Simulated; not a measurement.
# Migration barriers of anion vacancies in wurtzite crystals

Calculated with an electronic-structure code (density functional theory, PAW, plane waves); no spin–orbit coupling unless a column names it. Nudged elastic band with a climbing image, PBEsol, fixed supercells of 95 atoms, the single k point (¼, ¼, ¼) without its symmetry partners, no charge corrections. The last column is HSE06 on the PBEsol first end and highest image.

| crystal | atom that jumps | cell charge | moment (μB) | jump of the moving atom (Å) | barrier forward (eV) | barrier back (eV) | HSE06 forward (eV) |
| --- | --- | --- | --- | --- | --- | --- | --- |
| AlN | N | 0 | 1.0 | 2.97 in plane | 2.80 | 2.80 | 3.21 |
| AlN | N | +3 | 0 (no spin) | 3.12 out of plane | ? | ? | ? |
| BN | N | +3 | 0 (no spin) | 2.50 in plane | 4.33 | 4.33 | 4.58 |
| GaN | N | +3 | 0 (no spin) | 3.21 out of plane | 2.74 | 2.74 | 2.97 |
| MgO | O | 0 | 0 (no spin) | 3.17 out of plane | 2.84 | 2.84 | – |
| MgO | O | +2 | 0 (no spin) | 3.15 out of plane | 1.44 | 1.44 | 1.61 |
| ZnO | O | +2 | 0 (no spin) | 3.24 out of plane | 1.45 | 1.45 | 1.61 |

Task: Estimate the barrier for the jump of N in AlN (anion vacancy, charge +3).

Result: The run gave 2.88 eV forward and 2.88 eV back, HSE06 3.12 eV forward.

Task: With an assumed attempt frequency of 10¹³ per second, and taking the larger of each row's two barriers, how often does the easiest jump occur at 300 K and at 1000 K?

Result: O in MgO (q = +2), 1.44 eV: 10¹³·exp(−1.44/0.02585) ≈ 6e-12 and 10¹³·exp(−1.44/0.08617) ≈ 6e+05 per second.

Each band follows one chosen jump, which needn't be the easiest path. The one k point singles out an axis, so ends can be distorted along it. These are migration barriers alone; diffusion also needs the defect to form.

Run times: 7 timed runs behind this (PBEsol path search; inputs of 95 atoms) took 25 s to 4.4 min of wall time each (median 1.7 min), on one NVIDIA GB200 or H100 GPU, with 4 to 8 threads of AMD EPYC 7R13 or Arm Neoverse V2. Launch command of the longest: `dft run in.yaml --threads 4 --pin off --max-ram 42750MiB --runs-dir r --events-out ev --progress --plain --backend cuda --devices 0, --max-vram 37GiB`. The hosts were shared, and the program was a development build.
